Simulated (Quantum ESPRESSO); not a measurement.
TiS:

```xyz
2
Lattice="3.6087 0.0000 0.0000 -1.8043 3.1252 0.0000 0.0000 0.0000 3.5219" Properties=species:S:1:pos:R:3 pbc="T T T"
Ti    0.0000    0.0000    0.0000
S     1.8043    1.0417    1.7609
```

The cell comes from a database or a generator and needn't be the stable form of this composition.

Program: Quantum ESPRESSO 7.5. Alike in all runs: task single point; level PBEsol+U; potentials or basis GBRV 1.5 PBEsol; cell as given; k mesh 3 × 3 × 3; cutoff (eV) 612; smearing gaussian 0.05 eV; the mesh is coarse, so values aren't converged.

Q: Order these runs on this cell by their band gap on the k mesh, lowest first.
A. spin collinear, ferromagnetic start; U Ti d U = 0.001 eV; magnetic state asked for free; iterations with occupations held 8
B. spin collinear, ferromagnetic start; U Ti d U = 8 eV; magnetic state asked for free; iterations with occupations held 8
C. spin off; U Ti d U = 6 eV; magnetic state asked for nm; iterations with occupations held 5

A: A (metal), B (0.51 eV), C (1.33 eV).

Caveats: all runs use coarse meshes; an odd mesh through Γ misses points on the zone boundary, where band edges often lie (some runs).

Time and hardware: 3 timed runs behind this (PBEsol+U single point; inputs of 2 atoms) took 26 to 85 s of wall time each, on one thread of Arm Neoverse V1. Launch command: `OMP_NUM_THREADS=1 pw.x -in pw.in > pw.out`. The hosts were shared, so the times are rough.
